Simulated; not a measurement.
**Energy ranking of Be3Te2S structures**

Computed with DFT PBE, scalar-relativistic, plane waves, PAW. All cells share a 420 eV cutoff and Γ-centred k meshes spaced at most about 0.3 Å⁻¹ (2π included). No spin polarisation.

The zero of energy is the elements' standard structures at the same level; no fitted shifts are applied.

Temperature and zero-point effects are left out. The comparison covers the computed candidates alone. These runs have no spin–orbit coupling, which can matter for Te. Kohn–Sham gaps at this level usually fall short of measured ones. The missing spin–orbit coupling can work the other way here. The reference forms of S and Te are held partly by dispersion forces, which this level lacks.

Invented guesses were relaxed alike, and ends that match in structure were merged. ΔE counts from the first row. Coordination counts S or Te atoms around Be (for each partner element, those within 1.25 times its shortest distance or 1.15 times the sum of covalent radii, where it is the nearest in units of that sum or under 1.3). The ends were matched against large subsets of the Crystallography Open Database and the Materials Project, so a missing match doesn't prove that a structure is unreported.

| # | reached from | type and space group | atoms | Å³/atom | coordination | ΔE (meV/atom) | gap on mesh (eV) | in databases |
| --- | --- | --- | --- | --- | --- | --- | --- | --- |
| 1 | a cell proposed by chemical analogy | Cmc2_1 (No. 36) | 12 | 19.7 | Be 4 | 0 | 2.56 | no match |
| 2 | a cell proposed by chemical analogy | Cc (No. 9) | 12 | 19.7 | Be 4 | 5 | 2.02 | no match |
| 3 | a cell proposed by chemical analogy | Imm2 (No. 44) | 6 | 19.7 | Be 4 | 9 | 1.72 | no match |
| 4 | a cell proposed by chemical analogy | I-4m2 (No. 119) | 6 | 19.8 | Be 4 | 32 | 1.90 | no match |
| 5 | a cell proposed by chemical analogy | P3m1 (No. 156) | 6 | 19.9 | Be 4 | 47 | 1.63 | no match |

The lowest: Space group Cmc2_1 (No. 36), orthorhombic, a = 11.436 Å, b = 6.580 Å, c = 6.269 Å. Around Be on a site of symmetry m lie 2 S at 2.14–2.18 Å and 2 Te at 2.46 Å; around Be on a site of symmetry 1 lie 1 S at 2.12 Å and 3 Te at 2.44–2.45 Å; Te has 4 Be at 2.44–2.46 Å; around S lie 4 Be at 2.12–2.18 Å. Its energy over the elements is −0.545 eV/atom. Whether it is stable depends on the other phases of the system, which aren't compared here. An observed structure of this formula, if there is one, may be missing.

Space group Cmc2_1 (No. 36). a = 11.436 Å, b = 6.580 Å, c = 6.269 Å, α = 90.00°, β = 90.00°, γ = 90.00°
```csv
atom,site,symmetry,x,y,z
Be,4a,m..,0.0000,0.1364,0.8458
Be,8b,1,0.8504,0.6864,0.8895
Te,8b,1,0.8374,0.6694,0.5010
S,4a,m..,0.0000,0.1546,0.4982
```

The second: Space group Cc (No. 9), monoclinic, a = 6.613 Å, b = 11.455 Å, c = 6.600 Å, β = 109.3°. Around Be on its first site lie 1 S at 2.13 Å and 3 Te at 2.42–2.44 Å; Be on its second site has 2 S at 2.15–2.20 Å and 2 Te at 2.45–2.48 Å; around Te on its first site lie 4 Be at 2.42–2.45 Å; S is surrounded by 4 Be at 2.13–2.20 Å; 2 more sites not described. Counting S or Te atoms around Be, the first and the second both have Be 4. Cells relaxed within their symmetry can be saddle points. Some candidate types were left out of the draw beforehand, so a known form may be missing.
